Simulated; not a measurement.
**Energy ranking of Al3SiPd2 structures**

Method: DFT PBE, scalar-relativistic, plane waves, PAW. Settings: cutoff 420 eV, Γ-centred meshes spaced at most about 0.3 Å⁻¹, and about 0.25 Å⁻¹ or finer for metals (2π included), Gaussian smearing. No spin polarisation.

Energies over the elements count from the elements' standard structures at the same level, with no fitted energy shifts.

All energies are static (0 K, no zero-point motion). The comparison covers the computed candidates alone.

Invented guesses were relaxed alike, and ends that match in structure were merged. ΔE counts from the first row. Coordination counts Al or Pd atoms around Si (for each partner element, those within 1.25 times its shortest distance or 1.15 times the sum of covalent radii, where it is the nearest in units of that sum or under 1.3; a plus sign parts groups by distance over the sum of covalent radii; the shortest distance is added where it exceeds 1.18 times the sum of covalent radii). The ends were matched against large subsets of the Crystallography Open Database and the Materials Project, so a missing match doesn't prove that a structure is unreported.

```
#          reached from  type and space group  atoms  Å³/atom       coordination  ΔE (meV/atom)  gap on mesh (eV)  in databases
1  Zr2As3Se type (P4mm)         P4mm (No. 99)      6     15.9               Si 5              0              0.00      no match
2  LaAl2Cu3 type (Cmmm)         Cmmm (No. 65)      6     17.0  Si 2+4 from 2.7 Å            206              0.00      no match
3           random cell      P4/mmm (No. 123)      6     20.9               Si 6            810              0.00      no match
4           random cell      P6/mmm (No. 191)      6     28.3             Si 2+6           1062              0.00      no match
```

The lowest: Space group P4mm (No. 99), tetragonal, a = 3.712 Å, c = 6.933 Å. Al on a site of symmetry 2mm has 4 Pd at 2.56–2.57 Å, 4 Al at 2.63 Å, 2 Al at 3.20 Å and 2 Si at 3.22 Å; Al on a site of symmetry 4mm is surrounded by 1 Pd at 2.56 Å, 4 Pd at 2.75 Å, 4 Si at 3.13 Å and 4 Al at 3.20 Å; around Si lie 1 Pd at 2.53 Å, 4 Pd at 2.76 Å and 8 Al at 3.13–3.22 Å; Pd on its first site has 5 Al at 2.56 Å and 4 Si at 2.76 Å; around Pd on its second site lie 1 Si at 2.53 Å, 4 Al at 2.57 Å and 4 Al at 2.75 Å. Its energy over the elements is −0.42 eV/atom. Whether it is stable depends on the other phases of the system, which aren't compared here. An observed structure of this formula, if there is one, may be missing.

```cif
data_structure
_symmetry_space_group_name_H-M 'P 1'
_symmetry_Int_Tables_number 1
_cell_length_a 3.7124
_cell_length_b 3.7124
_cell_length_c 6.9333
_cell_angle_alpha 90.000
_cell_angle_beta 90.000
_cell_angle_gamma 90.000
_cell_volume 95.55
loop_
_atom_site_label
_atom_site_type_symbol
_atom_site_fract_x
_atom_site_fract_y
_atom_site_fract_z
_atom_site_occupancy
Al1 Al 0.50000 0.00000 0.99990 1
Al2 Al 0.00000 0.50000 0.99990 1
Al3 Al 0.50000 0.50000 0.37637 1
Si1 Si 0.00000 0.00000 0.62129 1
Pd1 Pd 0.50000 0.50000 0.74573 1
Pd2 Pd 0.00000 0.00000 0.25681 1
```

The second: Space group Cmmm (No. 65), orthorhombic, a = 5.407 Å, b = 8.745 Å, c = 4.320 Å. Al on a site of symmetry m2m is surrounded by 4 Pd at 2.61 Å, 2 Al at 2.71 Å, 1 Si at 2.74 Å, 2 Al at 2.92 Å, 2 Si at 3.16 Å and 1 Al at 3.27 Å; around Al on a site of symmetry mmm lie 4 Pd at 2.57 Å and 4 Al at 2.71 Å; Si is surrounded by 2 Al at 2.74 Å, 4 Al at 3.16 Å and 8 Pd at 3.36 Å; around Pd lie 6 Al at 2.57–2.61 Å, 2 Pd at 2.70 Å and 4 Si at 3.36 Å. Counting Al or Pd atoms around Si, the first has Si 5 and the second has Si 2+4 from 2.7 Å. Cells relaxed within their symmetry can be saddle points. Some types were kept out of the candidates beforehand, so the set may lack a known form.
